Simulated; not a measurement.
**TlBiS2 (NaFeO2 type): other levels of theory at one geometry**

One table from this session's results is given with a row withheld; the runs are named, their logs left out.

Program: an electronic-structure code. Level of theory: DFT at several levels, plane waves, PAW. These are calculated values, not measurements.

3 further runs of the same task are left out: 3 that didn't finish.

## Starting point

It takes space group R-3m (No. 166, trigonal). Conventional cell: a = 4.157 Å, b = 4.157 Å, c = 22.347 Å, α = 90.00°, β = 90.00°, γ = 120.00°. Tl (site symmetry -3m) has 6 S at 3.23 Å as nearest neighbours. Around Bi (site symmetry -3m) lie 6 S at 2.87 Å. S (site symmetry 3m) is surrounded by 3 Bi at 2.87 Å and 3 Tl at 3.23 Å.

As a file:

```
CELL_PARAMETERS angstrom
2.07842 1.19997 7.44890
-2.07842 1.19997 7.44890
0.00000 -2.39995 7.44890
ATOMIC_POSITIONS crystal
Tl 0.50000 0.50000 0.50000
Bi 0.00000 0.00000 0.00000
S 0.26319 0.26319 0.26319
S 0.73681 0.73681 0.73681
```

An earlier run at PBE left this cell at 27.867 Å³/atom and 0.00 GPa (10×10×10 mesh), mesh gap 0.50 eV.

Levels to run: PBE+SOC; r²SCAN; PBEsol; LDA. Hardware: 2 threads of Arm Neoverse N1, shared host.

The first run:

input.yaml reads:

```yaml
crystal:
  lattice:
    - [2.0784164037, 1.1999742702, 7.4488973107]
    - [-2.0784164037, 1.1999742702, 7.4488973107]
    - [0.0, -2.3999485404, 7.4488973107]
  atoms:
    - { symbol: Tl, position: [0.5, 0.5, 0.5] }
    - { symbol: Bi, position: [0.0, 0.0, 0.0] }
    - { symbol: S, position: [0.2631924511, 0.2631924511, 0.2631924511] }
    - { symbol: S, position: [0.7368075489, 0.7368075489, 0.7368075489] }
basis:
  ecutwfc: 420
  ecutrho_ratio: 4
kpoints:
  mp_grid: { grid: [10, 10, 10] }
hamiltonian:
  xc: pbe
scf:
  occupations: { method: gaussian, width: 0.05 }
output:
  forces: true
  stress: true
  eigenvalues: true
  populations: true
  dos: { projected: true, de: 0.02 }
  write_density: true
  write_potential: true
  elf: true
  volumetric_format: npy
magnetization:
  noncollinear: true
  spin_orbit: true
```

Launch:

```bash
> dft run input.yaml --threads 2 --pin off --max-ram 2662MiB --backend cpu --events-out ev --progress --plain --runs-dir out
```

Steps of the session up to this table: PBE+SOC; r²SCAN; PBEsol; LDA.

One of the session's tables, all rows but one given; the rest of the session is left out.

```
  level  gap on the mesh (eV)  pressure (GPa)
    PBE                  0.50             0.0
    LDA                  0.37            -4.2
 PBEsol                     ?               ?
PBE+SOC                  0.06             0.1
 r²SCAN                  0.74            -1.1
```

Estimate the missing values for PBEsol.

The run gave: gap on the mesh (eV): 0.41; pressure (GPa): -2.7. In the column «gap on the mesh (eV)» it lies between LDA (0.37) and PBE (0.50).

The pressure runs from -4.2 GPa (LDA) to 0.1 GPa (PBE+SOC); a negative pressure means that level wants a smaller cell, a positive one a larger cell. The gap is widest with r²SCAN (0.74 eV) and narrowest with PBE+SOC (0.06 eV). Total energies of different levels have different zeros and can't be compared.

Wall time of the runs with 4 atoms in the input: LDA single point, 16 s; PBEsol single point, 16 s; r2SCAN single point, 53 s; PBE single point, 83 s; PBE single point with spin-orbit coupling, 2.3 min. They ran on 2 threads of Arm Neoverse N1. This isn't a like-for-like benchmark. The machines were shared with other jobs. The program was a development build.
